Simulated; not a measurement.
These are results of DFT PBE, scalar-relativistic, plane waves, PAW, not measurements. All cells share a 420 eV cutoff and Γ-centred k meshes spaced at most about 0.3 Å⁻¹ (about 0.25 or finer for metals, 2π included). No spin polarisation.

All energies are static (0 K, no zero-point motion).

Two forms of TiMo4 were relaxed alike.

A.

```xyz
5
Lattice="-3.5350 3.5350 1.5771 3.5350 -3.5350 1.5771 3.5350 3.5350 -1.5771" Properties=species:S:1:pos:R:3 pbc="T T T"
Ti    0.0000    0.0000    0.0000
Mo    0.7237    2.1424    1.5771
Mo    1.3926    4.2586    0.0000
Mo    2.8113    1.3926    0.0000
Mo    2.1424   -0.7237    1.5771
```

B.

```xyz
5
Lattice="2.2290 1.2869 4.5787 -2.2290 1.2869 4.5787 0.0000 -2.5738 4.5787" Properties=species:S:1:pos:R:3 pbc="T T T"
Ti    0.0000    0.0000    0.0000
Mo    0.0000    0.0000    2.7996
Mo    0.0000    0.0000    8.2183
Mo    0.0000    0.0000   10.9364
Mo    0.0000    0.0000    5.5177
```

Question: Which placement of the atoms is lower in energy, and by how much?

Answer: B is lower, by 14 meV/atom. The two share one framework of sites and differ in which element sits where. A has Ti and Mo ordered on bcc sites, space group I4/m (No. 87), 15.8 Å³/atom and no gap on its mesh; B has Ti and Mo ordered on bcc sites, space group R-3m (No. 166), 15.8 Å³/atom and no gap. Counting all near atoms (those within 1.25 times the shortest distance at each site; a plus sign parts nearer from farther groups), A and B both have Ti 8+6, Mo 8+6. In A, around Ti lie 8 Mo at 2.76 Å, 4 Mo at 3.14 Å and 2 Ti at 3.15 Å; around Mo lie 6 Mo at 2.72 Å, 2 Ti at 2.76 Å, 1 Ti at 3.14 Å and 5 Mo at 3.14–3.20 Å. In B, around Ti lie 8 Mo at 2.74–2.80 Å and 6 Mo at 3.13 Å; around Mo on its first site lie 7 Mo at 2.71–2.77 Å, 1 Ti at 2.80 Å, 3 Ti at 3.13 Å and 3 Mo at 3.18 Å; Mo on its second site is surrounded by 5 Mo at 2.70–2.72 Å, 3 Ti at 2.74 Å and 6 Mo at 3.18–3.19 Å. Both come from invented guesses.

For metals, differences of a few meV/atom aren't resolved. Cells relaxed within their symmetry can be saddle points.
